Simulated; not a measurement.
Theory: DFT PBE, scalar-relativistic, plane waves, PAW. Settings: cutoff 420 eV, Γ-centred meshes spaced at most about 0.3 Å⁻¹, and about 0.25 Å⁻¹ or finer for metals (2π included), Gaussian smearing. No spin polarisation.

These are static total energies at zero pressure.

Compare these two cells of TiW₅N₆, each relaxed at this level.

A. Space group P-6m2 (No. 187), hexagonal, a = 2.872 Å, c = 17.191 Å. Ti is surrounded by 6 N at 2.19 Å, 2 W at 2.80 Å and 6 Ti at 2.87 Å; W on a site of symmetry 3m has 6 N at 2.15–2.18 Å, 1 Ti at 2.80 Å and 7 W at 2.87–2.89 Å; W on a second site of symmetry 3m is surrounded by 6 N at 2.18–2.22 Å and 8 W at 2.87–2.90 Å; W on a site of symmetry -6m2 is surrounded by 6 N at 2.22 Å and 8 W at 2.87–2.90 Å; N on its first site has 6 W at 2.18–2.22 Å; 2 more sites not described.

B. Space group P4/mmm (No. 123), tetragonal, a = 2.936 Å, c = 14.909 Å. Ti is surrounded by 4 N at 2.08 Å, 2 N at 2.24 Å, 4 Ti at 2.94 Å and 8 W at 3.13 Å; W on a site of symmetry 4mm has 1 N at 2.09 Å, 4 N at 2.31 Å and 8 W at 2.88–2.94 Å; W on a second site of symmetry 4mm is surrounded by 4 N at 2.08 Å, 1 N at 2.34 Å, 8 W at 2.88–2.94 Å, 1 N at 3.00 Å and 4 Ti at 3.13 Å; around W on a site of symmetry 4/mmm lie 6 N at 2.08–2.12 Å and 4 W at 2.94 Å; N on a site of symmetry 4mm has 5 W at 2.08–2.09 Å and 1 Ti at 2.24 Å; 3 more sites not described.

Question: Which would you expect to be lower, and how large is the difference?

Answer: A is lower, by 193 meV/atom. A has Ti and W ordered on tungsten carbide sites, space group P-6m2 (No. 187), 10.2 Å³/atom and no gap on its mesh; B has space group P4/mmm (No. 123), 10.7 Å³/atom and no gap. Counting N atoms around Ti and W (those within 1.25 times the shortest such distance or 1.15 times the sum of covalent radii, 1.27 where that leaves under three; a plus sign parts nearer from farther groups; a slash parts the counts of unlike sites), A has Ti 6, W 6 and B has Ti 6, W 1+4/4+1/6. The denser one is the lower, and pressure would at first widen the difference. Both come from invented guesses.

These runs have no spin–orbit coupling, which can matter for W. Cells relaxed within their symmetry can be saddle points.
